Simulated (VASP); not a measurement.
# Al₇N₈: nudged elastic band

Al₇N₈, defect, 15 atoms in the cell. PBE, nudged elastic band; PAW potentials Al, N (PBE set).

Path: a Al atom hops into a neighbouring Al vacancy; Moving images: 1.

## Input

INCAR.step1:
```
PREC = Normal
ENCUT = 400
EDIFF = 1E-6
ISMEAR = 0
SIGMA = 0.05
LREAL = False
LASPH = True
NELM = 100
ALGO = Normal
LWAVE = False
LCHARG = False
ISYM = 0
IBRION = 2
NSW = 100
ISIF = 2
EDIFFG = -0.02
POTIM = 0.5
KPAR = 8
```

INCAR.step3, as INCAR.step1 but for:
```
- IBRION = 2
- ISIF = 2
- EDIFFG = -0.02
- POTIM = 0.5
+ IBRION = 1
+ POTIM = 0.3
+ EDIFFG = -0.05
+ SPRING = -5
+ IMAGES = 1
```

KPOINTS:
```
k-points
0
Gamma
  5 5 5
```

00/POSCAR:
```
Al7N8
1.0
   -4.6695000000      2.6959370820      4.9810000000
    4.6695000000     -2.6959370820      4.9810000000
    1.5565000000      2.6959370820     -4.9810000000
Al N
7 8
Direct
    0.9223885657      0.0810162871      0.4999816311
    0.9232658128      0.5930930933      0.0103190105
    0.4129477265      0.0827546126      0.9896645051
    0.3342881140      0.1673569495      0.4999941656
    0.8295800324      0.6633648652      0.4999964101
    0.8305139236      0.1656831684      0.0042125042
    0.3263190203      0.6614943681      0.9958038616
    0.6194319976      0.7885598984      0.5000042162
    0.1092493894      0.2738089496      0.5000061886
    0.1054664238      0.7745745296      0.9999839105
    0.6054835980      0.2745892675      0.0000082091
    0.5384058087      0.3351941708      0.4999913730
    0.0233635224      0.8552697630      0.4999910735
    0.9887457723      0.3373783969      0.9548759736
    0.5338836259      0.8825283470      0.0451669672
```

01/POSCAR:
```
Al7N8
1.0
   -4.6695000000      2.6959370820      4.9810000000
    4.6695000000     -2.6959370820      4.9810000000
    1.5565000000      2.6959370820     -4.9810000000
Al N
7 8
Direct
    0.9107308450      0.0593789137      0.4956606408
    0.9379999820      0.5866552284      0.0349720689
    0.4027660367      0.0518582257      0.9650511478
    0.3630422018      0.3657844830      0.5089396110
    0.8271772898      0.6549517710      0.4961617440
    0.8140870369      0.1440985214     -0.0173921080
    0.3315591239      0.6624173180      1.0187564329
    0.6082483367      0.7631369395      0.5001743492
    0.0679753409      0.2657121982      0.4998206119
    0.0973973676      0.7531949801      0.9851424816
    0.6115796786      0.2667690010      0.0131313696
    0.5846252218      0.3336004985      0.4993704546
    0.0203896400      0.8435885235      0.5007980807
    1.0005608018      0.3297943395      0.9743397379
    0.5251944302      0.8557257255      0.0250733771
```

02/POSCAR:
```
Al7N8
1.0
   -4.6695000000      2.6959370820      4.9810000000
    4.6695000000     -2.6959370820      4.9810000000
    1.5565000000      2.6959370820     -4.9810000000
Al N
7 8
Direct
    0.9118033069      0.0565134655      0.4999982040
    0.9101245202      0.5527335765      0.0042121179
    0.4059418023      0.0485443816      0.9958063274
    0.4078108957      0.5518014074      0.4999962054
    0.8254569630      0.6446072002      0.4999717141
    0.8271990540      0.1351741910     -0.0103258765
    0.3375449553      0.6454898819      1.0103227696
    0.5997145940      0.7455853552      0.4999901921
    0.0796410406      0.2606327955      0.5000006365
    0.0818192606      0.7109626328      0.9548692957
    0.6269663018      0.2561043910      0.0451564076
    0.5330025929      0.3416511142      0.5000023799
    0.0182533327      0.8314706472      0.5000040301
    1.0190353791      0.3277071883      1.0000116905
    0.5190193345      0.8276884387     -0.0000160942
```

POSCAR.step1:
```
Al7N8
1.0
   -4.6695000000      2.6959370820      4.9810000000
    4.6695000000     -2.6959370820      4.9810000000
    1.5565000000      2.6959370820     -4.9810000000
Al N
7 8
Direct
    0.9166666666      0.0833333333      0.5000000000
    0.9166666666      0.5833333333      0.0000000000
    0.4166666666      0.0833333333      0.0000000000
    0.3333333334      0.1666666667      0.5000000000
    0.8333333334      0.6666666667      0.5000000000
    0.8333333334      0.1666666667      0.0000000000
    0.3333333334      0.6666666667      0.0000000000
    0.6066666666      0.7733333334      0.5000000000
    0.1066666667      0.2733333334      0.5000000000
    0.1066666667      0.7733333334      0.0000000000
    0.6066666667      0.2733333333      0.0000000000
    0.5233333334      0.3566666667      0.5000000000
    0.0233333333      0.8566666667      0.5000000000
    0.0233333334      0.3566666667      0.0000000000
    0.5233333333      0.8566666667      0.0000000000
```

POSCAR.step2:
```
Al7N8
1.0
   -4.6695000000      2.6959370820      4.9810000000
    4.6695000000     -2.6959370820      4.9810000000
    1.5565000000      2.6959370820     -4.9810000000
Al N
7 8
Direct
    0.9166666666      0.0833333333      0.5000000000
    0.9166666666      0.5833333333      0.0000000000
    0.4166666666      0.0833333333      0.0000000000
    0.4166666666      0.5833333334      0.5000000000
    0.8333333334      0.6666666667      0.5000000000
    0.8333333334      0.1666666667      0.0000000000
    0.3333333334      0.6666666667      0.0000000000
    0.6066666666      0.7733333334      0.5000000000
    0.1066666667      0.2733333334      0.5000000000
    0.1066666667      0.7733333334      0.0000000000
    0.6066666667      0.2733333333      0.0000000000
    0.5233333334      0.3566666667      0.5000000000
    0.0233333333      0.8566666667      0.5000000000
    0.0233333334      0.3566666667      0.0000000000
    0.5233333333      0.8566666667      0.0000000000
```

Commands (each step's output is kept before the next begins):
```
cat potpaw_PBE.64/Al/POTCAR potpaw_PBE.64/N/POTCAR > POTCAR
cp INCAR.step1 INCAR
cp POSCAR.step1 POSCAR
mpirun -np 8 vasp_std > vasp.out
cp POSCAR.step2 POSCAR
mpirun -np 8 vasp_std > vasp.out
# 00 and 02 hold the relaxed ends; the images between are interpolated (pair-distance (IDPP))
cp INCAR.step3 INCAR
mpirun -np 8 vasp_std > vasp.out
```

## Result

- Barrier (eV): 2.572
- Barrier of the reverse step (eV): 2.572
- Energy of the second end over the first (eV): 0.000
- Top of the path (share of its length): 0.42
- Length of the path (Å): 3.52
- Steps of the band: 20
- Ionic steps, all stages: 44
- Electronic steps, all stages: 445

Energy along the relaxed band:

| Image | Distance along the path (Å) | Energy above the first end (eV) | Slope along the path (eV/Å) | Largest force across the path (eV/Å) |
|---|---|---|---|---|
| 0 | 0.000 | 0.000 | relaxed end |  |
| 1 | 1.761 | 2.241 | -2.437 | 0.049 |
| 2 | 3.521 | 0.000 | relaxed end |  |

The cell is AlN (16 atoms) with one Al atom missing.

No image sits on the top: the highest one reads 2.241 eV, and the cubic through energies and slopes puts the barrier at 2.572 eV.

The two ends have the same energy within 0.01 eV.

Limits: the run has no spin polarisation, which an open-shell defect would need; the cell holds 15 atoms, so the vacancy or interstitial meets its own images and the barrier isn't that of a lone defect; a single image in the middle can't show two humps with a dip between them, and says nothing of the springs.

VASP 6.6.1 took 951 s on 8 cores (Intel Xeon Platinum 8488C (Sapphire Rapids)), a shared host.
